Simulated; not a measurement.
Input, command and steps of a relaxation.

```yaml
crystal:
  lattice:
    - [0.0, 3.9024803637, 3.9024803637]
    - [3.9024803637, 0.0, 3.9024803637]
    - [3.9024803637, 3.9024803637, 0.0]
  atoms:
    - { symbol: Bi, position: [0.5, 0.5, 0.5] }
    - { symbol: Bi, position: [0.25, 0.25, 0.25] }
    - { symbol: Bi, position: [0.75, 0.75, 0.75] }
    - { symbol: Rh, position: [0.0, 0.0, 0.0] }
basis:
  ecutwfc: 420
kpoints:
  mp_grid: { grid: [4, 4, 4] }
hamiltonian:
  xc: pbe
scf:
  occupations: { method: gaussian, width: 0.1 }
  lower_state_search: "off"
output:
  forces: true
  stress: true
  eigenvalues: true
relax:
  adjacent_minimum: "off"
  f_tol: 0.04
  max_steps: 70
  cell: { stress_tol: 0.4 }
```

```bash
dft run input.yaml --threads 1 --pin off --max-ram 2560MiB --backend cpu --events-out ev --progress --plain --runs-dir out
```

All numbers below come from an electronic-structure code, DFT PBE, scalar-relativistic, plane waves, PAW.

Of 3 frames 3 are shown, positions in Å and forces in eV/Å; the SCF threshold varies from step to step. Steps run on the plane waves of an earlier cell, with a Pulay correction in the pressure. The basis is chosen afresh for the last frame, the zero of the energies, and at times for earlier ones too; energy and pressure step there, also at an unchanged geometry.

```xyz
4
Lattice="0.0000 3.9025 3.9025 3.9025 0.0000 3.9025 3.9025 3.9025 0.0000" Properties=species:S:1:pos:R:3:forces:R:3 pbc="T T T" step=1 free_energy_over_end_meV_per_atom=109.88 pressure_GPa=-7.55
Bi    3.9025    3.9025    3.9025    0.0000    0.0000    0.0000
Bi    1.9512    1.9512    1.9512    0.0000    0.0000    0.0000
Bi    5.8537    5.8537    5.8537    0.0000    0.0000    0.0000
Rh    0.0000    0.0000    0.0000    0.0000    0.0000    0.0000
4
Lattice="0.0000 3.7122 3.7122 3.7122 0.0000 3.7122 3.7122 3.7122 0.0000" Properties=species:S:1:pos:R:3:forces:R:3 pbc="T T T" step=2 free_energy_over_end_meV_per_atom=-1.05 pressure_GPa=0.29
Bi    3.7122    3.7122    3.7122    0.0000    0.0000    0.0000
Bi    1.8561    1.8561    1.8561    0.0000    0.0000    0.0000
Bi    5.5684    5.5684    5.5684    0.0000    0.0000    0.0000
Rh    0.0000    0.0000    0.0000    0.0000    0.0000    0.0000
4
Lattice="0.0000 3.7122 3.7122 3.7122 0.0000 3.7122 3.7122 3.7122 0.0000" Properties=species:S:1:pos:R:3:forces:R:3 pbc="T T T" step=3 free_energy_over_end_meV_per_atom=0.00 pressure_GPa=0.29
Bi    3.7122    3.7122    3.7122    0.0000    0.0000    0.0000
Bi    1.8561    1.8561    1.8561    0.0000    0.0000    0.0000
Bi    5.5684    5.5684    5.5684    0.0000    0.0000    0.0000
Rh    0.0000    0.0000    0.0000    0.0000    0.0000    0.0000
```

The start puts this composition into another compound's structure type, which needn't suit it. At the end the space group is Fm-3m (tolerance 0.05 Å).

Time: 9.3 s on 1 thread of Intel(R) Xeon(R) Platinum 8259CL CPU @ 2.50GHz (Skylake/Cascade Lake), with other jobs on the host, peak memory 0.45 GiB.

The k mesh is coarse. Spin–orbit coupling is left out, which can shift energies with elements as heavy as these.